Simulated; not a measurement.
Computed with DFT PBE, scalar-relativistic, plane waves, PAW, and for the lanthanide a 4f-in-core norm-conserving potential. All cells share a 690 eV cutoff and Γ-centred k meshes spaced at most about 0.3 Å⁻¹ (about 0.25 or finer for metals, 2π included). No spin polarisation.

Each guess is relaxed in cell and atoms at zero pressure, on a coarse mesh first where it starts far from rest and then on a converged one. The steps can't lower the symmetry of the start, but it can rise. Energies are static (0 K, no zero-point motion).

Two unrelaxed guesses for Sm₂I:

A.

```cif
data_structure
_symmetry_space_group_name_H-M 'Fm-3m'
_symmetry_Int_Tables_number 225
_cell_length_a 7.4463
_cell_length_b 7.4463
_cell_length_c 7.4463
_cell_angle_alpha 90.000
_cell_angle_beta 90.000
_cell_angle_gamma 90.000
_cell_volume 412.87
loop_
_atom_site_label
_atom_site_type_symbol
_atom_site_symmetry_multiplicity
_atom_site_Wyckoff_symbol
_atom_site_fract_x
_atom_site_fract_y
_atom_site_fract_z
_atom_site_occupancy
Sm1 Sm 8 c 0.25000 0.75000 0.75000 1
I1 I 4 a 0.00000 0.00000 0.00000 1
```

B.

```cif
data_structure
_symmetry_space_group_name_H-M 'C2/m'
_symmetry_Int_Tables_number 12
_cell_length_a 6.9093
_cell_length_b 4.0569
_cell_length_c 6.9415
_cell_angle_alpha 90.000
_cell_angle_beta 90.672
_cell_angle_gamma 90.000
_cell_volume 194.56
loop_
_atom_site_label
_atom_site_type_symbol
_atom_site_symmetry_multiplicity
_atom_site_Wyckoff_symbol
_atom_site_fract_x
_atom_site_fract_y
_atom_site_fract_z
_atom_site_occupancy
Sm1 Sm 4 i 0.66556 0.00000 0.72634 1
I1 I 2 c 0.00000 0.00000 0.50000 1
```

Question: Which guess leads to the lower structure, and by how much?

Answer: B ends lower, by 0.42 eV/atom. A: Fm-3m at 34.4 Å³/atom → Fm-3m (anti-fluorite type) at 33.0 Å³/atom; B: C2/m at 32.4 Å³/atom → P-3m1 (anti-cadmium iodide type) at 33.8 Å³/atom. Counting I atoms around Sm (those within 1.25 times the shortest such distance or 1.15 times the sum of covalent radii, 1.27 where that leaves under three), the end of A has Sm 4 and the end of B has Sm 3. End of A. Conventional cell: a = 7.345 Å. Around Sm lie 4 I at 3.18 Å and 6 Sm at 3.67 Å; I has 8 Sm at 3.18 Å. End of B. Conventional cell: a = 3.893 Å, c = 7.723 Å. Sm has 3 I at 3.36 Å, 3 Sm at 3.54 Å and 6 Sm at 3.89 Å; around I lie 6 Sm at 3.36 Å and 6 I at 3.89 Å.

Ends held by symmetry can be saddle points. These runs have no spin–orbit coupling, which can matter for I. In P-3m1, Fm-3m an odd number of valence electrons (the lanthanide is held trivalent, its 4f shell in the core) allows no gap without spin; another valence of the lanthanide, a larger cell or a magnetic state could open one.

The lanthanide is trivalent by construction, without f bands, f moments or other valences.
